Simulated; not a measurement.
Method: DFT PBE, scalar-relativistic, plane waves, PAW. Settings: cutoff 420 eV, Γ-centred meshes spaced at most about 0.3 Å⁻¹, and about 0.25 Å⁻¹ or finer for metals (2π included), Gaussian smearing. No spin polarisation.

Temperature and zero-point effects are left out.

Two forms of HfSi2B2 were relaxed alike.

1.

```yaml
crystal:
  lattice:
    - [-1.99063, 1.99063, 3.86756]
    - [1.99063, -1.99063, 3.86756]
    - [1.99063, 1.99063, -3.86756]
  atoms:
    - { symbol: Hf, position: [0.00000, 0.00000, 0.00000] }
    - { symbol: Si, position: [0.65244, 0.65244, 0.00000] }
    - { symbol: Si, position: [0.34756, 0.34756, 0.00000] }
    - { symbol: B, position: [0.75000, 0.25000, 0.50000] }
    - { symbol: B, position: [0.25000, 0.75000, 0.50000] }
```

2.

```yaml
crystal:
  lattice:
    - [-1.73984, 1.73984, 4.66169]
    - [1.73984, -1.73984, 4.66169]
    - [1.73984, 1.73984, -4.66169]
  atoms:
    - { symbol: Hf, position: [0.00000, 0.00000, 0.00000] }
    - { symbol: Si, position: [0.75000, 0.25000, 0.50000] }
    - { symbol: Si, position: [0.25000, 0.75000, 0.50000] }
    - { symbol: B, position: [0.41103, 0.41103, 0.00000] }
    - { symbol: B, position: [0.58897, 0.58897, 0.00000] }
```

Problem. Which form is favoured at zero pressure, and by what margin per atom?

Solution. Cell 2 is lower, by 210 meV/atom. Cell 1 has space group I4/mmm (No. 139), 12.3 Å³/atom and no gap on its mesh; cell 2 has space group I4/mmm (No. 139), 11.3 Å³/atom and no gap. Cell 1 holds Si–Si pairs (shortest 2.36 Å); cell 2 holds Si–Si nets (shortest 2.46 Å) and B–B pairs (shortest 1.66 Å). The denser one is the lower, and pressure would at first widen the difference. Even the lower one lies +0.12 eV/atom against the reference forms of the elements (uncorrected), so neither is stable at this level. In cell 1, around Hf lie 2 Si at 2.69 Å, 8 B at 2.78 Å and 8 Si at 3.05 Å; Si is surrounded by 4 B at 2.13 Å, 1 Si at 2.36 Å, 1 Hf at 2.69 Å and 4 Hf at 3.05 Å; around B lie 4 Si at 2.13 Å and 4 Hf at 2.78 Å. In cell 2, Hf has 8 B at 2.60 Å and 8 Si at 2.91 Å; around Si lie 4 B at 2.30 Å, 4 Si at 2.46 Å and 4 Hf at 2.91 Å; B has 1 B at 1.66 Å, 4 Si at 2.30 Å and 4 Hf at 2.60 Å. Both come from invented guesses. Shaken at random and relaxed again, cell 1 falls into a cell with space group P-1 (No. 2), 0.36 eV/atom lower and the lowest form computed, so it is a saddle point or a shallow minimum.

Spin–orbit coupling, which can matter for Hf, is left out. Cells without such a test can be saddle points. Some structure types and database cells were kept out of the candidates from the start, so a known form may be missing.
